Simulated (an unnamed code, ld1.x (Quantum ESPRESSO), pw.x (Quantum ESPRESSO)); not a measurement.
**Equation-of-state test of one ultrasoft potential (samarium (Sm))**

* Element: samarium
* Generator: ld1.x (Quantum ESPRESSO) 7.5
* Type: ultrasoft
* Functional: PBE
* Relativity: scalar-relativistic
* Frozen core: [Kr] 4d10
* Valence charge: 16
* Reference configuration: 4f5 5s2 5p6 5d1 6s2 6p0
* Partial waves: 5s (bound): rcut 2.25, rcutus 2.50 bohr; 6s (bound): rcut 2.25, rcutus 2.50 bohr; 5p (bound): rcut 2.30, rcutus 2.95 bohr; 6p (bound, empty): rcut 2.30, rcutus 2.95 bohr; 5d (bound): rcut 2.70, rcutus 3.55 bohr; 5d channel at 1.35 Ry: rcut 2.70, rcutus 3.55 bohr; 4f (bound): rcut 1.15, rcutus 1.50 bohr; 4f channel at -0.25 Ry: rcut 1.15, rcutus 1.50 bohr
* Local potential: all-electron potential smoothed inside 3.15 bohr (lloc = -1)
* Core correction: none
* Augmentation charge: PSQ, radius 0.85 bohr

Crystal test: bcc Sm in pw.x 7.5, no spin, 12³ k-points, Fermi–Dirac smearing 0.01 Ry, cutoffs 120/900 Ry. The reference is all-electron LAPW (unnamed code) with the same functional, mesh and smearing; V0 and B0 come from Birch–Murnaghan fits to the pressures at five volumes. Errors are pseudo minus all-electron; Δ is the rms difference of the E(V) curves that follow from these fits, minima aligned, over ±6 % about the mean V0. Mesh and smearing are coarse, so the numbers serve the comparison and aren't converged zero-temperature values; the lattice is a test structure that the element need not adopt. Spin polarisation and strong correlation are left out, which matters for this element.

All-electron: a0 = 3.875 Å (V0 = 29.10 Å³/atom), B0 = 14.5 GPa.

Question: How far does the potential miss the all-electron equation of state?

Answer: mean pressure error (GPa): +0.82; a0 (Å): 3.930; a0 error (%): +1.41; B0 error (%): +24.8; Δ (meV/atom): 4.6. The largest radius (3.55 bohr) exceeds half the bond length (3.17 bohr), so the spheres overlap, which is one possible source of error among others. This is a poor potential for the solid. Atomic configuration tests: test run stopped at test 1 of 7 (negative rho).

```csv
V (Å³/atom),P all-electron (GPa),P pseudo (GPa)
27.665,0.75,1.87
28.393,0.36,1.30
29.121,-0.01,0.80
29.849,-0.36,0.30
30.577,-0.70,-0.13
```

Question: At the middle volume, how do free energy and pressure move when the wave cutoff is lowered (ecutrho held at 900 Ry)?

Answer:

| cutoff (Ry) | shift of F (meV/atom) | shift of P (GPa) |
| --- | --- | --- |
| 54 | +479.1 | -22.47 |

The run at the middle volume (72 k-points, 20 iterations) took about 4.2 min on one core of a shared host (Neoverse-V1, 32 threads, 247 GiB, load 6).
